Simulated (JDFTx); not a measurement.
Crystal: CuO.

```xyz
2
Lattice="2.5526 0.0000 0.0000 0.0000 2.5526 0.0000 0.0000 0.0000 2.5526" Properties=species:S:1:pos:R:3 pbc="T T T"
Cu    0.0000    0.0000    0.0000
O     1.2763    1.2763    1.2763
```

Measurements of this composition are mostly on another form, of space group No. 15.

* Program: JDFTx 1.7.0 (patched build)
* Task: relaxation of cell and atoms
* Functional: RPBE
* Potentials or basis: SG15-PBE-1.2 with smoothed tails
* Cutoff: 1361 eV
* Density cutoff: 10885 eV
* k mesh: 5 × 5 × 5
* Occupations: fermi-dirac, width 0.05 eV
* Spin: no spin polarisation

At the start: pressure 27.5 GPa; volume 8.32 Å³/atom.

Question: Where does the relaxation end?

Answer: Over 7 steps the energy falls by 89.7 meV/atom and the volume is 9.50 Å³/atom (+14.3 %); space group Pm-3m (No. 221, to 0.05 Å).

The path:
```tsv
step	energy change (eV)	largest force (eV/Å)	pressure (GPa)	volume (Å³)
1	0.0000	0.0000	27.55	16.63
2	-0.0364	0.0000	23.97	16.86
3	-0.1739	0.0000	3.94	18.55
4	-0.1792	0.0000	0.77	18.91
5	-0.1794	0.0000	0.12	18.99
6	-0.1794	0.0000	0.02	19.00
7	-0.1794	0.0000	0.01	19.01
```

Final structure:
```
CELL_PARAMETERS angstrom
2.66867 0.00000 0.00000
0.00000 2.66867 0.00000
0.00000 0.00000 2.66867
ATOMIC_POSITIONS crystal
Cu 0.00000 0.00000 0.00000
O 0.50000 0.50000 0.50000
```

Caveat: the k mesh is coarse (spacing up to 0.49 Å⁻¹), so the values aren't converged; the plane waves are those of the starting cell, so after so large a change of volume the result is rough; the potentials were made for another functional, which shifts forces and pressure; an odd number of electrons without spin polarisation forces a metal; a magnetic or distorted state may lie lower; the run has no spin polarisation.

The RPBE cell relaxation behind this (2 atoms in its input) took 31 s (wall time) on one thread of Intel Xeon 6975P-C (Granite Rapids). Launch command: `jdftx -c 1 -i CuO.in -o CuO.out`. The host was shared, so the time is rough.
